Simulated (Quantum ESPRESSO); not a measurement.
A run of Quantum ESPRESSO 7.5 is set up as follows.

File pw.in:

```
&CONTROL
  calculation = 'scf'
  prefix = 'pwscf'
  outdir = './tmp'
  pseudo_dir = './pseudo'
  tprnfor = .true.
  tstress = .true.
  disk_io = 'nowf'
/
&SYSTEM
  ibrav = 0
  nat = 4
  ntyp = 2
  ecutwfc = 55
  ecutrho = 440
  nbnd = 25
  occupations = 'smearing'
  smearing = 'fd'
  degauss = 0.00367493
/
&ELECTRONS
  conv_thr = 8d-10
  electron_maxstep = 120
  mixing_beta = 0.5
/
ATOMIC_SPECIES
Cu    63.5460 Cu.paw.z_11.ld1.psl.v1.0.0-low.upf
O     15.9990 O.pbe-n-kjpaw_psl.0.1.UPF
CELL_PARAMETERS angstrom
   3.2880244300    0.0000000000    0.0000000000
  -1.6440122100    2.8475126800    0.0000000000
   0.0000000000    0.0000000000    5.3850248600
ATOMIC_POSITIONS crystal
Cu     0.6793560000    0.3419800000    0.0002900000
Cu     0.3208880000    0.6606060000    0.4945060000
O      0.6583240000    0.3454520000    0.6295720000
O      0.3480200000    0.6737310000    0.1319860000
K_POINTS automatic
9 9 5 0 0 0
```

Potentials or basis: SSSP 1.3 efficiency PBE.

Launch:

```sh
$ OMP_NUM_THREADS=1 pw.x -in pw.in > pw.out
```

Problem. Estimate the pressure.

Solution. -9.3 GPa.

Problem. Predict the band gap on the k mesh.

Solution. None (metal or under the smearing width).

Stress tensor (GPa, compression positive):
```
 -9.97  -0.53   0.01
 -0.53 -10.28  -0.13
  0.01  -0.13  -7.76
```

Caveat: the run has no spin polarisation; semilocal functionals often make such compounds metallic where correlation or magnetic order opens a gap, which also shifts bond lengths.

The PBE single point behind this (4 atoms in its input) took 2.5 min (wall time) on one thread of Intel Xeon Platinum 8488C (Sapphire Rapids). The host was shared, so the time is rough.
